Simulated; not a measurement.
## What a trial cell of Pr₂B relaxes into

Theory: DFT PBE, scalar-relativistic, plane waves, PAW, and for the lanthanide a 4f-in-core norm-conserving potential. Cutoff 660 eV, Gaussian smearing, Γ-centred meshes. Cell and atoms relax first on a coarse mesh, the cell is then made exact in the group found at 0.06 to 0.08 Å, and last on a converged mesh; the steps can't lower the symmetry of their start. No spin polarisation.

A trial structure of Pr₂B was built thus: species swapped into a database cell of CaSi2 (P-3m1, No. 164), with B on the Ca sites and Pr on the Si sites. Its size is a rough estimate.

```cif
data_structure
_symmetry_space_group_name_H-M 'P-3m1'
_symmetry_Int_Tables_number 164
_cell_length_a 4.1308
_cell_length_b 4.1308
_cell_length_c 5.5792
_cell_angle_alpha 90.000
_cell_angle_beta 90.000
_cell_angle_gamma 120.000
_cell_volume 82.45
loop_
_atom_site_label
_atom_site_type_symbol
_atom_site_symmetry_multiplicity
_atom_site_Wyckoff_symbol
_atom_site_fract_x
_atom_site_fract_y
_atom_site_fract_z
_atom_site_occupancy
Pr1 Pr 2 d 0.33333 0.66667 0.40000 1
B1 B 1 a 0.00000 0.00000 0.00000 1
```

Formation energies are uncorrected and refer to the elements' standard structures at the same level.

Q: Where does the relaxation end?

A: The symmetry stays P-3m1 (No. 164). The end has the anti-cadmium iodide type. The volume per atom grows by 5.3 %, from 27.5 to 28.9 Å³. The shortest distance goes from 2.63 Å (Pr–Pr) to 2.68 Å (Pr–B). The ratio c/a of the conventional cell changes by a factor of 1.29. The end is written in a standard setting, so origin, axes and order of atoms can differ from the start's. Conventional cell: a = 3.861 Å, c = 6.723 Å. Pr has 3 B at 2.68 Å, 9 Pr at 3.73–3.86 Å and 3 Pr at 4.35 Å; B has 6 Pr at 2.68 Å.

```yaml
crystal:
  lattice:
    - [3.86075, 0.00000, 0.00000]
    - [-1.93037, 3.34351, 0.00000]
    - [0.00000, 0.00000, 6.72337]
  atoms:
    - { symbol: Pr, position: [0.33333, 0.66667, 0.22253] }
    - { symbol: Pr, position: [0.66667, 0.33333, 0.77747] }
    - { symbol: B, position: [0.00000, 0.00000, 0.00000] }
```

Q: How does it come out in energy, and is it a metal?

A: The energy over the elements is +0.17 eV/atom and the gap on the 12×12×6 mesh of the 3-atom cell is 0 eV (a metal).

It can't be a ground state, since the elements alone are lower.

The last run used Gaussian smearing of 0.10 eV. A later test with randomly moved atoms led to a structure 20 meV/atom lower, so this end is a saddle point or a shallow minimum. Another cell of the same search, in C2/m, lies 20 meV/atom lower, so this cell isn't the stable form at this level.

The lanthanide is trivalent by construction, without f bands, f moments or other valences. The reference runs of the other elements, and any phases without the lanthanide, used 420 eV, which shifts energies against them by under 10 meV/atom. The lanthanide's reference is the lowest of its hcp, dhcp and fcc cells.

Cost: 3 of the runs behind this (PBE cell relaxation; inputs of 3 atoms) took 44 s to 1.9 min of wall time each, on one thread of Intel Xeon Platinum 8488C (Sapphire Rapids). Launch command: `dft run input.yaml --threads 1 --pin off --max-ram 2816MiB --backend cpu --events-out ev --progress --plain --runs-dir out`. The hosts were shared with other jobs. The program was a development build.
